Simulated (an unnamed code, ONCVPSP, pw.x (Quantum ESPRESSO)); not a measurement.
Mo (Z = 42): does the ONCV potential hold in the solid?

ONCVPSP 4.0.1.1 (patched build) input, shortened (lines: element, Z, core and valence counts, functional; n l f; lmax; l rc ep ncon nbas qcut; lloc lpopt rc5 dvloc0; l nproj debl; icmod fcfact rcfact), PBE, scalar-relativistic:

```
  Mo 42.00    7    3        4      upf
    1    0    2.00
    2    0    2.00
    2    1    6.00
    3    0    2.00
    3    1    6.00
    3    2   10.00
    4    0    2.00
    4    1    6.00
    4    2    5.00
    5    0    1.00
    2
    0    2.75    0.00    3    6    2.50
    1    1.80    0.00    4    9    7.50
    2    2.10    0.00    4    9    6.60
    4    3    1.30    0.00
    0    2    1.60
    1    3    2.00
    2    2    1.80
    2    0.70    0.75
```

Atomic tests: cutoffs needed: 16 Ha and 19 Ha (the cutoffs (Ha) at which the residual kinetic energy of the hardest occupied pseudo-wave falls to 1 and 0.1 mHa per electron); ghost test: ghosts flagged at negative energy: s at -58.8 eV; no localised positive-energy state flagged; a true bound ghost makes a file unfit for plane-wave use; largest excitation error: +81 meV (all-electron minus pseudo) for 4p6 4d3 5s0, out of 4 test configurations.

Crystal test: fcc Mo in pw.x 7.5, no spin, 14³ k-points, Fermi–Dirac smearing 0.01 Ry, cutoffs 50/200 Ry. The lattice is a test structure that the element need not adopt, and mesh and smearing are coarse.

pw.x input:

```
&control
  calculation='scf', prefix='x', pseudo_dir='./', outdir='./tmp', tstress=.true., disk_io='none'
/
&system
  ibrav=0, nat=1, ntyp=1, ecutwfc=50, ecutrho=200, nbnd=14,
  occupations='smearing', smearing='fd', degauss=0.01
/
&electrons
  conv_thr=1e-09, mixing_beta=0.4, electron_maxstep=70
/
ATOMIC_SPECIES
Mo 1.0 Mo.UPF
CELL_PARAMETERS angstrom
  0.00000000 2.00112437 2.00112437
  2.00112437 0.00000000 2.00112437
  2.00112437 2.00112437 0.00000000
ATOMIC_POSITIONS crystal
Mo 0.0000 0.0000 0.0000
K_POINTS automatic
14 14 14 0 0 0
```

```bash
pw.x < Mo.scf.in > Mo.scf.out
```

Q: How does the run end?

A: It converges; the pressure is 46.05 GPa against 0.44 GPa from all-electron LAPW. This is a poor potential for the solid. Note: ghosts flagged at negative energy: s at -58.8 eV; no localised positive-energy state flagged. A true bound ghost makes a file unfit for plane-wave use. The log shows:

```
     scf convergence threshold =      1.0E-09
     Exchange-correlation= PBE
     number of k points=   104  Fermi-Dirac smearing, width (Ry)=  0.0100
     iteration #  1     ecut=    50.00 Ry     beta= 0.40
     total energy              =    -109.70116487 Ry
     estimated scf accuracy    <       3.34783583 Ry
     iteration #  2     ecut=    50.00 Ry     beta= 0.40
     total energy              =    -109.32028366 Ry
     estimated scf accuracy    <       0.74887932 Ry
     iteration #  3     ecut=    50.00 Ry     beta= 0.40
     total energy              =    -109.38554870 Ry
     estimated scf accuracy    <       0.03261784 Ry
     iteration #  4     ecut=    50.00 Ry     beta= 0.40
     total energy              =    -109.38837175 Ry
     estimated scf accuracy    <       0.00038239 Ry
     [... 2 iterations left out ...]
     iteration #  7     ecut=    50.00 Ry     beta= 0.40
     total energy              =    -109.38840941 Ry
     estimated scf accuracy    <       0.00000045 Ry
     iteration #  8     ecut=    50.00 Ry     beta= 0.40
     total energy              =    -109.38840951 Ry
     estimated scf accuracy    <          2.3E-09 Ry
     iteration #  9     ecut=    50.00 Ry     beta= 0.40
     total energy              =    -109.38840951 Ry
     estimated scf accuracy    <          1.1E-09 Ry
     iteration # 10     ecut=    50.00 Ry     beta= 0.40
     the Fermi energy is    19.1370 ev
!    total energy              =    -109.38840951 Ry
     estimated scf accuracy    <          1.1E-12 Ry
     smearing contrib. (-TS)   =      -0.00447158 Ry
     The total energy is F=E-TS. E is the sum of the following terms:
     one-electron contribution =     -12.68566815 Ry
     hartree contribution      =      16.68521699 Ry
     xc contribution           =     -26.08919933 Ry
     ewald contribution        =     -87.29428743 Ry
     convergence has been achieved in  10 iterations
          total   stress  (Ry/bohr**3)                   (kbar)     P=      460.52
     Message from routine punch:
     Nothing written, as per user request (disk_io='none')
```

Run time: one of the runs behind this, made with ONCVPSP, took 7.2 s of wall time on one thread of Arm Neoverse N1. The command was `oncvpsp.x < Mo.dat > Mo.out`. The machine was shared with other jobs.
